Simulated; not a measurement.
The cell is PbI2 as a 1T monolayer; cell and atoms were relaxed with r2SCAN. The sheet's in-plane cell has a = 4.626 Å, b = 4.626 Å (γ = 120.0°), and its outermost atoms lie 3.72 Å apart along the normal. Pb has 6 I at 3.26 Å; I has 3 Pb at 3.26 Å.

```cif
data_structure
_symmetry_space_group_name_H-M 'P 1'
_symmetry_Int_Tables_number 1
_cell_length_a 4.6258
_cell_length_b 4.6258
_cell_length_c 30.7649
_cell_angle_alpha 90.000
_cell_angle_beta 90.000
_cell_angle_gamma 120.000
_cell_volume 570.11
loop_
_atom_site_label
_atom_site_type_symbol
_atom_site_fract_x
_atom_site_fract_y
_atom_site_fract_z
_atom_site_occupancy
Pb1 Pb 0.00000 0.00000 0.29254 1
I1 I 0.33333 0.66667 0.35308 1
I2 I 0.66667 0.33333 0.23201 1
```
The sheet repeats along a and b alone.

The questions ask for values computed with a PAW code on this geometry. The cell comes from a prototype generator: it can be a known phase or a hypothetical one. No magnetic order is allowed.

Question: Is there a gap with PBE, and of what kind?

Answer: PBE gives an indirect gap of 2.53 eV, from K–Γ (0.60 of the way from K) to Γ; the least direct gap is 2.87 eV at Γ–M (0.10 of the way from Γ).

Question: How does the gap change from PBE to HSE06 (6×6×1)?

Answer: With HSE06 the valence top lies at K–Γ (0.64 of the way from K) and the conduction bottom at Γ, 3.26 eV higher; the smallest vertical gap, at Γ–M (0.10 of the way from Γ), is 3.62 eV. The gap differs by +0.73 eV from PBE's.

Question: What does HSE06+SOC give for the gap (6×6×1 mesh)?

Answer: HSE06+SOC gives an indirect gap of 2.43 eV, from K–Γ (0.64 of the way from K) to Γ; the least direct gap is 2.69 eV at Γ–M (0.10 of the way from Γ). Spin-orbit coupling itself accounts for -0.83 eV. The gap differs by -0.10 eV from PBE's.

Question: How does the gap change from PBE to PBE0 (6×6×1)?

Answer: The PBE0 gap is indirect, 3.92 eV (K–Γ (0.64 of the way from K) to Γ), below the direct gap of 4.29 eV at Γ–M (0.10 of the way from Γ). The gap differs by +1.39 eV from PBE's.

Question: Estimate the gap with r2SCAN0 on 6×6×1.

Answer: The r2SCAN0 gap is indirect, 4.18 eV (K–Γ (0.64 of the way from K) to Γ), below the direct gap of 4.55 eV at Γ–M (0.10 of the way from Γ). The gap differs by +1.65 eV from PBE's.

Question: Order these levels by the gap that they give, smallest first.
A. PBE
B. r2SCAN0
C. PBE0
D. r2SCAN
E. LDA
F. HSE06
G. Hartree-Fock

Answer: E (2.36 eV), A (2.53 eV), D (2.94 eV), F (3.26 eV), C (3.92 eV), B (4.18 eV), G (8.49 eV).

Question: What do these levels agree on?

Answer: r2SCAN covers 55 % of the step from PBE to HSE06. Spin-orbit coupling moves the least or the direct gap by up to 0.94 eV, so it has to be included where a tenth of an eV counts. Among these functionals the gap stays indirect.

Only the levels marked +SOC include spin-orbit coupling.

Where an edge lies off the special points, it is a point of the mesh or the k point where a search put PBE's edge or least direct gap, reused for the other functionals, whose own edges may lie a little apart; PBE's own value is read along its path and can be a few hundredths of an eV high.

Timing: 11 timed runs behind this (inputs of 3 atoms) needed 4.6 s to 2.2 min of wall time each (median 14 s), on 2 threads of AMD EPYC 7R13 (Zen 3), plus one NVIDIA H100 GPU for 8 of the runs. For example: LDA single point, 4.6 s on 2 threads; PBE band structure, 7.1 s on 2 threads; PBE relaxation, 13 s on one NVIDIA H100 GPU, with 2 threads; r2SCAN relaxation, 14 s on one NVIDIA H100 GPU, with 2 threads; HSE06 single point, 81 s on one NVIDIA H100 GPU, with 2 threads; r2SCAN0 single point, 88 s on one NVIDIA H100 GPU, with 2 threads. The times give a sense of scale, and aren't a controlled comparison. The hosts were shared, so the times are rough. The program was a development build.
